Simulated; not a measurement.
TaSi2:

```
CELL_PARAMETERS angstrom
4.78000 0.00000 0.00000
-2.39000 4.13960 0.00000
0.00000 0.00000 6.56400
ATOMIC_POSITIONS crystal
Ta 0.00000 0.50000 0.16667
Ta 0.50000 0.50000 0.83333
Ta 0.50000 0.00000 0.50000
Si 0.33330 0.16665 0.16667
Si 0.16665 0.83335 0.83333
Si 0.83335 0.66670 0.50000
Si 0.66670 0.83335 0.16667
Si 0.83335 0.16665 0.83333
Si 0.16665 0.33330 0.50000
```

Base run:

* Program: an electronic-structure code
* Functional: r2SCAN
* Potentials or basis: built-in PAW
* Cutoff: 500 eV (not typed: the program's choice for these potentials)
* k mesh: 5 × 5 × 3
* Occupations: fermi-dirac, width 0.05 eV
* Spin: no spin polarisation
* Hubbard terms: Ta d U = 4 eV

Its results: band gap on the k mesh none (metal or under the smearing width); pressure 1.5 GPa; largest force 0.905 eV/Å.

Task: The run is repeated on the same cell with these changes: hubbard terms from Ta d U = 4 eV to Ta d U = 6 eV. What comes out?

Result: Band gap on the k mesh none (metal or under the smearing width); pressure 2.4 GPa; largest force 0.935 eV/Å.

Caveats: the cell's inner coordinates are idealised or old, which leaves forces on the atoms; U without spin polarisation on a metal has little footing; the PAW data sets come from PBE, with cores solved anew for the run's functional, which leaves a small shift of forces and pressure; the U is typed as a test and isn't derived for this compound.

Of two timed runs behind this (r2SCAN+U single point; inputs of 9 atoms), the shorter needed 6.6 s of wall time and the longer 7.4 s, on 4 threads of Arm Neoverse V1. Launch command: `dft run input.yaml --threads 4 --pin off --max-ram 11264MiB --backend cpu --events-out ev --progress --plain --runs-dir out`. The hosts were shared, and the program was a development build.
